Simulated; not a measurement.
Fe3S: forces and stress of a distorted cell

Cell: artificial Fe3S in a small cell holding one bonded unit, strained and with atoms displaced.

PBE on LAPW, all electrons: scalar-relativistic, point nucleus. Coarse mesh: 2×1×2 (shift 0.5, 0.0, 0.5 mesh steps), σ = 0.15 eV (Fermi–Dirac). For a metal, stress, forces and moments on so few k-points can be far from the converged ones. The run is spin-unpolarised. So it leaves out the moments that atoms of Fe often carry. Labels count atoms in the order given.

```
CELL_PARAMETERS angstrom
-3.52841 3.50754 3.58451
3.70919 -3.54683 3.80458
3.65456 3.67297 -3.62381
ATOMIC_POSITIONS crystal
S 0.41851 0.20789 0.02251
Fe 0.41923 0.79150 0.77449
Fe 0.97837 0.23778 0.91479
Fe 0.78421 0.48784 0.47492
```

Forces in eV/Å:
```
S1    0.120  0.673 -0.367
Fe2   1.598 -0.831  0.503
Fe3  -0.851  0.833  0.072
Fe4  -0.867 -0.676 -0.208
```

Stress tensor (GPa, compression positive):
```
-9.44  1.15 -0.64
 1.15 -9.40 -3.40
-0.64 -3.40 -7.03
```

```yaml
All-electron_E_−_TS_for_this_scheme: -114751.447 eV
Pressure: -8.62 GPa
Largest_force: 1.870 eV/Å
```

Task: Repeat with LDA (PW92).

Result: Relative to PBE, the pressure goes down by 1.31 GPa to -9.93 GPa, and the forces move by 0.202 eV/Å (r.m.s. over the atoms).

```json
{"atom": "S1", "Fx (eV/Å)": "0.148", "Fy (eV/Å)": "0.778", "Fz (eV/Å)": "-0.435"}
{"atom": "Fe2", "Fx (eV/Å)": "1.827", "Fy (eV/Å)": "-0.912", "Fz (eV/Å)": "0.581"}
{"atom": "Fe3", "Fx (eV/Å)": "-0.948", "Fy (eV/Å)": "0.971", "Fz (eV/Å)": "0.096"}
{"atom": "Fe4", "Fx (eV/Å)": "-1.027", "Fy (eV/Å)": "-0.837", "Fz (eV/Å)": "-0.243"}
```
